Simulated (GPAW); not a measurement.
Runs of GPAW 26.7.0 on PtRh. It takes space group Fm-3m (No. 225, cubic). Conventional cell: a = 4.870 Å, b = 4.870 Å, c = 4.870 Å, α = 90.00°, β = 90.00°, γ = 90.00°. Rh (site symmetry m-3m) is surrounded by 6 Pt at 2.43 Å. Pt (site symmetry m-3m) is surrounded by 6 Rh at 2.43 Å. The cell was built by a generator and needn't be a form met in nature.

```csv
level,potentials or basis,eigensolver,gap on the mesh (eV),pressure (GPa),relaxed volume (Å³/atom)
RPBE,"the program's PAW data sets (release 1.2.1) made for this functional, pw",-,none,0.0,17.71
PBE+D3(BJ),"GPAW PAW data sets (gpaw-data 1.2.1), pw",-,none,0.0,(a)
PBE,"GPAW PAW data sets (gpaw-data 1.2.1), pw",-,none,0.0,17.30
PBEsol,"PAW data sets generated in the run's folder for this functional, pw",-,none,0.2,16.57
BLYP,"PAW data sets generated in the run's folder for this functional, pw",davidson,none,0.0,18.23
revPBE,"the program's PAW data sets (release 1.2.1) made for this functional, pw",-,none,0.0,(b)
```

Alike in all rows: task relaxation of cell and atoms; no spin polarisation; cell relaxed; k mesh 9 × 9 × 9; cutoff (eV) 600; smearing fermi-dirac 0.05 eV.

Estimate the missing entries.

(a) 16.80; (b) 17.59.

Caveats: the real-space grid changes only in steps as the cell moves; the volume moved by over 15 % at a fixed basis, so the end points are rough (some runs); pairwise dispersion overbinds metals, which lowers pressure and volume (some runs).

A k mesh can miss the band edges, and the runs leave out spin-orbit coupling on Pt, Rh.

A gap of «none» marks a metal or a gap under the smearing width.

Wall time of the runs with 2 atoms in the input: PBEsol cell relaxation, 1.7 min; PBE+D3(BJ) cell relaxation, 2 min; BLYP cell relaxation, 2.2 min; PBE cell relaxation, 2.2 min; revPBE cell relaxation, 2.3 min; RPBE cell relaxation, 2.3 min. They ran on one thread of Arm Neoverse V1. The times give a sense of scale, and aren't a controlled comparison. The hosts were shared with other jobs, which can slow a run.
